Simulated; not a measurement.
**CuTe (zincblende type): a single-point run**

Aim: a sound single-point run of CuTe (zincblende type). The structure is shown as the input types it.

Method: DFT, PBE, PAW with the program's default frozen-core files, scalar-relativistic.

### 1 Starting point

It takes space group F-43m (No. 216, cubic). Conventional cell: a = 3.981 Å, b = 3.981 Å, c = 3.981 Å, α = 90.00°, β = 90.00°, γ = 90.00°. Around Cu (site symmetry -43m) lie 4 Te at 1.72 Å. Around Te (site symmetry -43m) lie 4 Cu at 1.72 Å.

Structure file:

```cif
data_structure
_symmetry_space_group_name_H-M 'F-43m'
_symmetry_Int_Tables_number 216
_cell_length_a 3.9805
_cell_length_b 3.9805
_cell_length_c 3.9805
_cell_angle_alpha 90.000
_cell_angle_beta 90.000
_cell_angle_gamma 90.000
_cell_volume 63.07
loop_
_atom_site_label
_atom_site_type_symbol
_atom_site_symmetry_multiplicity
_atom_site_Wyckoff_symbol
_atom_site_fract_x
_atom_site_fract_y
_atom_site_fract_z
_atom_site_occupancy
Cu1 Cu 4 a 0.00000 0.00000 0.00000 1
Te1 Te 4 d 0.25000 0.25000 0.75000 1
```

### 2 Running it

File input.yaml:

```yaml
crystal:
  lattice:
    - [0.0, 1.990275, 1.990275]
    - [1.990275, 0.0, 1.990275]
    - [1.990275, 1.990275, 0.0]
  atoms:
    - { symbol: Cu, position: [0.0, 0.0, 0.0] }
    - { symbol: Te, position: [0.25, 0.25, 0.25] }
kpoints:
  mp_grid: { grid: [12, 12, 12] }
scf:
  occupations: { method: fermi_dirac, width: 0.1 }
  max_iter: 100
hamiltonian:
  xc: pbe
  pseudopotentials: { kind: paw }
output:
  forces: true
  stress: true
  eigenvalues: true
  populations: true
```

Started as:

```sh
> dft run input.yaml --threads 1 --pin off --max-ram 2048MiB --backend cpu --events-out ev --progress --plain --runs-dir out
```

**Question.** How will this run end, and is anything wrong with its input?

This run ends as converged. It gives a pressure of 996 GPa, which is large; a structure far from rest gives such values too, whatever the setting.

The structure was scaled down until the atoms press into each other. The shortest distance in the input is 1.72 Å, between atoms 1 (Cu) and 2 (Te).

What to do: restore the intended size.

Timing: of two timed runs behind this (inputs of 2 atoms), the shorter needed 4.7 s of wall time and the longer 9.1 s, on one thread of Arm Neoverse V1. The hosts were shared, so the times are rough. The program was a development build.
